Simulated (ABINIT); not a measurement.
CoP, 2 atoms in the cell. It takes space group Fm-3m (No. 225, cubic). Conventional cell: a = 4.559 Å, b = 4.559 Å, c = 4.559 Å, α = 90.00°, β = 90.00°, γ = 90.00°. Co (site symmetry m-3m) is surrounded by 6 P at 2.28 Å. P (site symmetry m-3m) has 6 Co at 2.28 Å as nearest neighbours. The cell was built by a generator and needn't be a form met in nature. The cell isn't the ideal one: cell squeezed.

```yaml
Program: ABINIT 10.8.3 (patched build)
Task: single point
Functional: PBEsol
Potentials_or_basis: unnamed-code PAW PBE default generated set, frozen core
Cutoff: 381 eV
k_mesh: 8 × 8 × 8
Occupations: fermi-dirac, width 0.05 eV
Spin: collinear spin, ferromagnetic start
Starting_moments: "[2.0, 0.0] μB"
Hubbard_terms: Co d U = 6 eV, J = 0.5 eV
Double_counting_usepawu: 4
Fine-grid_cutoff: 761.919 eV
```

Potentials or basis: unnamed-code PAW PBE default generated set, frozen core.

Command:

```console
$ abinit run.abi > log 2>&1
```

Hardware: 1 thread of AMD EPYC 9R45 96-Core Processor (Zen 5), with other jobs on the host.

How long does it take, and how much memory?

Run time: 75 s on 1 thread of AMD EPYC 9R45 96-Core Processor (Zen 5) (shared host), peak memory 0.3 GiB. Counts: scf iterations 21, mpi ranks 1, k points 29, bands 16, plane waves 415.
